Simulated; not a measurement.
In started on a Si site next to an O vacancy in α-quartz SiO2, 71 atoms, charge +1

All numbers come from an electronic-structure code (PAW, plane waves, no spin–orbit coupling) at the single k point (¼, ¼, ¼) without its symmetry partners. The atoms were relaxed with PBEsol in a fixed cell; other functionals are single points on those atoms unless said otherwise. The valence top and gap of the host come from its small cell on a dense mesh, with the band extrema sought between the mesh points, lined up by the mean potential, PBEsol gap 5.72 eV, HSE06 gap 7.67 eV. The charge correction uses an assumed dielectric constant of 4.5.

Relaxed structure:

```cif
data_structure
_symmetry_space_group_name_H-M 'P 1'
_symmetry_Int_Tables_number 1
_cell_length_a 9.9016
_cell_length_b 9.9016
_cell_length_c 10.8859
_cell_angle_alpha 90.000
_cell_angle_beta 90.000
_cell_angle_gamma 120.000
_cell_volume 924.29
loop_
_atom_site_label
_atom_site_type_symbol
_atom_site_fract_x
_atom_site_fract_y
_atom_site_fract_z
_atom_site_occupancy
Si1 Si 0.22458 0.99593 0.17176 1
Si2 Si 0.24562 0.91011 0.68516 1
Si3 Si 0.22775 0.48466 0.16574 1
Si4 Si 0.24220 0.55595 0.67978 1
Si5 Si 0.73283 0.99292 0.16518 1
Si6 Si 0.74679 0.00997 0.66599 1
Si7 Si 0.73325 0.49126 0.16496 1
Si8 Si 0.72393 0.47885 0.66712 1
Si9 Si 0.99391 0.22295 0.33068 1
Si10 Si 0.01482 0.26411 0.82857 1
Si11 Si 0.98583 0.72191 0.33574 1
Si12 Si 0.98855 0.71347 0.83982 1
Si13 Si 0.50600 0.23354 0.33201 1
Si14 Si 0.49627 0.20997 0.83230 1
Si15 Si 0.49197 0.73430 0.33217 1
Si16 Si 0.51428 0.75187 0.84625 1
Si17 Si 0.26381 0.25692 0.99751 1
Si18 Si 0.26344 0.76092 0.00670 1
Si19 Si 0.26896 0.79342 0.48735 1
Si20 Si 0.76440 0.25853 0.00019 1
Si21 Si 0.76351 0.25768 0.49162 1
Si22 Si 0.76703 0.76080 0.00758 1
Si23 Si 0.74717 0.74681 0.50865 1
In1 In 0.32327 0.38661 0.44264 1
O1 O 0.18848 0.11829 0.09947 1
O2 O 0.21000 0.62542 0.10980 1
O3 O 0.24575 0.73170 0.64349 1
O4 O 0.70441 0.12708 0.10741 1
O5 O 0.69570 0.12041 0.59487 1
O6 O 0.70993 0.63332 0.11683 1
O7 O 0.69059 0.61279 0.61345 1
O8 O 0.35704 0.07562 0.27772 1
O9 O 0.37132 0.03723 0.77535 1
O10 O 0.35219 0.55883 0.28549 1
O11 O 0.38004 0.59892 0.77623 1
O12 O 0.85128 0.05919 0.27990 1
O13 O 0.89924 0.11136 0.74999 1
O14 O 0.86547 0.55750 0.27205 1
O15 O 0.85465 0.55441 0.77718 1
O16 O 0.47391 0.31311 0.44929 1
O17 O 0.41683 0.26278 0.93776 1
O18 O 0.42459 0.81717 0.42377 1
O19 O 0.43116 0.80270 0.95012 1
O20 O 0.92981 0.29054 0.43876 1
O21 O 0.92981 0.29325 0.94376 1
O22 O 0.90026 0.77027 0.43836 1
O23 O 0.92462 0.78100 0.94509 1
O24 O 0.13119 0.19746 0.38143 1
O25 O 0.14979 0.23375 0.88247 1
O26 O 0.11747 0.69382 0.40494 1
O27 O 0.13308 0.69662 0.89585 1
O28 O 0.64098 0.19720 0.37756 1
O29 O 0.63635 0.19265 0.89061 1
O30 O 0.60197 0.68806 0.41048 1
O31 O 0.63212 0.70115 0.90363 1
O32 O 0.06187 0.35265 0.21854 1
O33 O 0.08364 0.41720 0.73780 1
O34 O 0.06597 0.85943 0.23453 1
O35 O 0.06988 0.84626 0.73070 1
O36 O 0.56770 0.35623 0.21696 1
O37 O 0.56219 0.33938 0.72387 1
O38 O 0.56940 0.84589 0.21566 1
O39 O 0.59898 0.89316 0.74961 1
O40 O 0.30477 0.41900 0.06817 1
O41 O 0.27671 0.52613 0.54312 1
O42 O 0.28257 0.91695 0.06846 1
O43 O 0.28171 0.95539 0.54013 1
O44 O 0.78943 0.42246 0.05325 1
O45 O 0.79105 0.41671 0.55842 1
O46 O 0.80157 0.92813 0.05944 1
O47 O 0.78612 0.91096 0.56843 1
```

Chemical potentials μ are those of reference phases of the elements at zero temperature by the same functional (the usual solids, diamond for C, grey Sn, and the molecules H2, N2, O2, F2, Cl2, Br2 and S8).

```
functional  E(defect) − E(host) − Σ nμ + q·E_VBM (eV)  monopole (eV)  alignment (eV)  formation energy at E_F = VBM (eV)  moment (μB)            wall time, shared host
    PBEsol                                       7.06           0.47           -0.21                                7.32  0 (no spin)  66 s on NVIDIA H100 (relaxation)
     HSE06                                       6.40           0.47           -0.21                                6.66  0 (no spin)               34 s on NVIDIA H100
```

HSE06 one-electron levels near the gap (the ten most localised at most), from the host's valence top, not corrected for the charge's images:

```csv
level (eV),spin,filling,atoms sharing it,element of the atom with most weight
0.01,both,2.00,26.7,spread
0.12,both,2.00,25.9,spread
0.19,both,2.00,27.8,spread
0.22,both,2.00,26.3,spread
0.28,both,2.00,22.9,spread
0.35,both,2.00,21.8,spread
0.55,both,2.00,7.7,O
0.63,both,2.00,5.4,O
0.80,both,2.00,3.5,O
7.23,both,0.00,6.5,In
```

All elements are taken at their own reference at once; growth conditions shift these energies, within the limits that competing phases set.

One k point and a cell of this size can leave errors of several tenths of an eV in such numbers.
